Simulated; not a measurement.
Molecular dynamics on a 2×2×2 supercell (24 atoms) of MoTe₂ (fluorite), relaxed with r2SCAN. Forces come from PBEsol in a plane-wave code: a Nosé-Hoover thermostat at fixed volume, 100 K, steps of 2 fs. Classical nuclei, no spin polarisation; a few dozen steps show the first response, not equilibrium. The structure comes from a prototype and may be hypothetical.

```yaml
crystal:
  lattice:
    - [0.0, 6.6296635858, 6.6296635858]
    - [6.6296635858, 0.0, 6.6296635858]
    - [6.6296635858, 6.6296635858, 0.0]
  atoms:
    - { symbol: Mo, position: [0.0, 0.0, 0.0] }
    - { symbol: Te, position: [0.125, 0.125, 0.125] }
    - { symbol: Te, position: [0.375, 0.375, 0.375] }
    - { symbol: Mo, position: [0.0, 0.0, 0.5] }
    - { symbol: Te, position: [0.125, 0.125, 0.625] }
    - { symbol: Te, position: [0.375, 0.375, 0.875] }
    - { symbol: Mo, position: [0.0, 0.5, 0.0] }
    - { symbol: Te, position: [0.125, 0.625, 0.125] }
    - { symbol: Te, position: [0.375, 0.875, 0.375] }
    - { symbol: Mo, position: [0.0, 0.5, 0.5] }
    - { symbol: Te, position: [0.125, 0.625, 0.625] }
    - { symbol: Te, position: [0.375, 0.875, 0.875] }
    - { symbol: Mo, position: [0.5, 0.0, 0.0] }
    - { symbol: Te, position: [0.625, 0.125, 0.125] }
    - { symbol: Te, position: [0.875, 0.375, 0.375] }
    - { symbol: Mo, position: [0.5, 0.0, 0.5] }
    - { symbol: Te, position: [0.625, 0.125, 0.625] }
    - { symbol: Te, position: [0.875, 0.375, 0.875] }
    - { symbol: Mo, position: [0.5, 0.5, 0.0] }
    - { symbol: Te, position: [0.625, 0.625, 0.125] }
    - { symbol: Te, position: [0.875, 0.875, 0.375] }
    - { symbol: Mo, position: [0.5, 0.5, 0.5] }
    - { symbol: Te, position: [0.625, 0.625, 0.625] }
    - { symbol: Te, position: [0.875, 0.875, 0.875] }
kpoints:
  mp_grid: { grid: [2, 2, 2] }
hamiltonian:
  xc: pbesol
scf:
  occupations: { method: fermi_dirac, width: 0.02 }
md:
  ensemble: nvt_nose_hoover
  temperature: 100
  timestep: 2.0
  n_steps: 30
  initial_velocities: maxwell_boltzmann
  seed: 6357
```

Run as `dft run input.yaml --threads 4 --pin off --max-ram 3686MiB --backend cpu --events-out ev --progress --plain --runs-dir out`. It ended after 7.6 min on 4 threads of Arm Neoverse V1, with other jobs on the host; peak host memory 3.1 GiB.

```
step  t (fs)  T (K)  free energy F from step 0 (meV/atom)  kinetic energy (meV/atom)  largest force (eV/Å)
   0       0    100                                   0.0                       12.4                  0.00
   1       2    100                                   0.0                       12.4                  0.02
   2       4    100                                   0.1                       12.3                  0.05
   3       6     99                                   0.1                       12.3                  0.07
   4       8     98                                   0.2                       12.2                  0.09
   5      10     97                                   0.3                       12.0                  0.11
   6      12     96                                   0.5                       11.9                  0.13
   7      14     95                                   0.7                       11.7                  0.16
   8      16     93                                   0.9                       11.5                  0.18
   9      18     91                                   1.1                       11.3                  0.20
  10      20     89                                   1.3                       11.1                  0.22
  11      22     87                                   1.6                       10.8                  0.24
  12      24     85                                   1.9                       10.5                  0.26
  13      26     83                                   2.2                       10.2                  0.28
  14      28     80                                   2.5                        9.9                  0.29
  15      30     78                                   2.8                        9.6                  0.31
  16      32     75                                   3.2                        9.3                  0.32
  17      34     72                                   3.5                        8.9                  0.34
  18      36     69                                   3.9                        8.6                  0.36
  19      38     67                                   4.2                        8.2                  0.38
  20      40     64                                   4.6                        7.9                  0.40
  21      42     61                                   5.0                        7.6                  0.42
  22      44     58                                   5.3                        7.2                  0.44
  23      46     56                                   5.7                        6.9                  0.46
  24      48     53                                   6.0                        6.6                  0.48
  25      50     51                                   6.3                        6.3                  0.50
  26      52     49                                   6.6                        6.0                  0.51
```

The temperature goes from 100 K to 49 K in 52 fs. The thermostat hasn't had time to restore it. The atoms start on their lattice sites with kinetic energy alone, so much of it first passes into potential energy. By the last step the atoms have moved 0.07 Å in the root mean square, the drift of the whole cell taken out, 0.11 Å at most. The job's limit cut the run after 26 of 30 steps.

Positions (Å) and forces (eV/Å) at step 26:
```
Mo  -0.073  -0.022   0.041     0.321   0.151  -0.165
Te   1.637   1.664   1.686     0.173  -0.006  -0.232
Te   4.995   4.998   4.949    -0.253   0.019  -0.062
Mo   3.404   3.268   0.004    -0.158   0.091  -0.180
Te   4.978   5.010   1.642    -0.231  -0.225  -0.006
Te   8.323   8.258   4.992     0.031  -0.045   0.017
Mo   3.321   0.029   3.343    -0.194  -0.157   0.002
Te   5.022   1.649   4.930    -0.329   0.065   0.253
Te   8.291   5.048   8.331     0.006  -0.258  -0.203
Mo   6.594   3.344   3.285     0.195  -0.119   0.040
Te   8.221   4.997   5.017     0.280  -0.298  -0.090
Te  11.601   8.307   8.297    -0.198  -0.265  -0.102
Mo  -0.034   3.207   3.300     0.279   0.431   0.042
Te   1.685   4.966   5.029    -0.024  -0.007   0.005
Te   4.960   8.240   8.276    -0.137   0.076   0.050
Mo   3.290   6.571   3.290    -0.107   0.344   0.250
Te   5.051   8.269   4.928    -0.329   0.073   0.327
Te   8.225  11.595   8.307     0.296   0.142  -0.028
Mo   3.354   3.355   6.634    -0.074  -0.079  -0.167
Te   4.933   4.908   8.276     0.171   0.119   0.137
Te   8.289   8.309  11.570     0.283   0.034   0.045
Mo   6.608   6.617   6.622     0.119   0.082   0.128
Te   8.285   8.367   8.260     0.031  -0.084  -0.068
Te  11.622  11.603  11.586    -0.151  -0.083   0.009
```
